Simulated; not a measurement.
Two states of VClO

```yaml
crystal:
  lattice:
    - [3.77188, -0.05552, 0.01185]
    - [-0.04847, 3.30094, -0.02381]
    - [0.02479, -0.05708, 8.01228]
  atoms:
    - { symbol: V, position: [0.02610, 0.47945, 0.12637] }
    - { symbol: V, position: [0.48729, 0.98029, 0.89436] }
    - { symbol: Cl, position: [0.98030, 0.04729, 0.32737] }
    - { symbol: Cl, position: [0.47197, 0.51105, 0.68861] }
    - { symbol: O, position: [0.98910, 0.00811, 0.93709] }
    - { symbol: O, position: [0.52616, 0.47525, 0.05537] }
```

Single point with PBE, with U_eff = 3.14 eV on V d (all-electron-ortho-atomic projectors). Cutoff 420 eV, PAW datasets, 5×6×3 (shifted by 0, 0.5, 0 steps) k mesh, cold filling (width 0.0463 eV).

State A: V1 up, V2 up (collinear spin). State B: V1 up, V2 down (collinear spin).

**Question.** Compare the two self-consistent states.

**Answer.** State A is lower by 1.1 meV an atom at zero smearing.

```csv
state,free energy (meV/atom),largest moment in a small sphere (μB),net moment (μB/cell),gap on mesh (eV),pressure (GPa),largest force (eV/Å)
A,0.0,1.55,4.00,0.81,7.1,2.60
B,1.1,1.51,0.00,0.87,7.0,2.63
```

Origin: a strained cell with displaced atoms, so it need not be a known compound. Caveats: an odd or shifted mesh can miss the band edges, so this level's true gap may be smaller; atoms or cell far from equilibrium.

Cost: of two timed runs behind this (inputs of 6 atoms), the shorter took 86 s of wall time and the longer 95 s, on one thread (processor not recorded). The program was a development build.
